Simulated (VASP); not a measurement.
Here is a VASP 6.6.1 calculation.

INCAR

```
ALGO     = Normal         # electronic algorithm
DIPOL    = 0.5 0.5 0.500
EDIFF    = 1E-6           # SCF threshold, eV
EDIFFG   = -0.02          # ionic threshold
ENCUT    = 520            # plane-wave cutoff, eV
GGA      = PE             # functional
IBRION   = 2              # ionic algorithm
IDIPOL   = 3            
ISIF     = 2              # what is computed and relaxed
ISMEAR   = 0              # smearing method
IVDW     = 12             # dispersion correction
KPAR     = 4            
LASPH    = T              # aspherical terms in the spheres
LCHARG   = F              # write CHGCAR
LDIPOL   = T            
LREAL    = F              # projectors in reciprocal space
LWAVE    = F              # write WAVECAR
NELM     = 120            # most SCF steps
NSW      = 90             # ionic steps
PREC     = Accurate       # precision mode
SIGMA    = 0.05           # smearing width, eV
```

KPOINTS

```
k-points
0
Gamma
  9 9 1
```

POSCAR

```
Sr3Ti2O7
1.0
    3.9129900000      0.0000000000      0.0000000000
    0.0000000000      3.9129900000      0.0000000000
    0.0000000000      0.0000000000     28.6056577100
Sr O Ti
3 7 2
Direct
    0.0000000000      0.0000000000      0.3632092300
    0.0000000000      0.0000000000      0.5000000000
    0.0000000000      0.0000000000      0.6367907700
    0.5000000000      0.5000000000      0.3632092300
    0.0000000000      0.5000000000      0.4316046100
    0.5000000000      0.0000000000      0.4316046100
    0.5000000000      0.5000000000      0.5000000000
    0.0000000000      0.5000000000      0.5683953900
    0.5000000000      0.0000000000      0.5683953900
    0.5000000000      0.5000000000      0.6367907700
    0.5000000000      0.5000000000      0.4316046100
    0.5000000000      0.5000000000      0.5683953900
```

Potentials or basis: VASP PAW PBE potentials, release 64 (Sr_sv, O, Ti_sv).

Launch:

```bash
$ cat potpaw_PBE.64/Sr_sv/POTCAR potpaw_PBE.64/O/POTCAR potpaw_PBE.64/Ti_sv/POTCAR > POTCAR
$ mpirun -np 4 vasp_std > vasp.out
```

What does it give for the dispersion energy per atom?

-0.207 eV.

What does it give for the band gap on the k mesh?

1.96 eV, indirect (least direct gap 2.16 eV).

Forces in eV/Å, atoms in the order of the input:
```
Sr   0.000  0.000  0.013
Sr   0.000  0.000  0.000
Sr   0.000  0.000 -0.013
O    0.000  0.000 -0.008
O    0.000  0.000 -0.012
O    0.000  0.000 -0.012
O    0.000  0.000  0.000
O    0.000  0.000  0.012
O    0.000  0.000  0.012
O    0.000  0.000  0.008
Ti   0.000  0.000  0.018
Ti   0.000  0.000 -0.018
```

A hybrid or GW would open this gap; PBE tends to underestimate it.

Time and hardware: the PBE+D3(BJ) relaxation behind this (12 atoms in its input) took 16 min on 4 MPI ranks of Intel Xeon Platinum 8559C (Emerald Rapids). The host was shared with other jobs, which can slow a run.
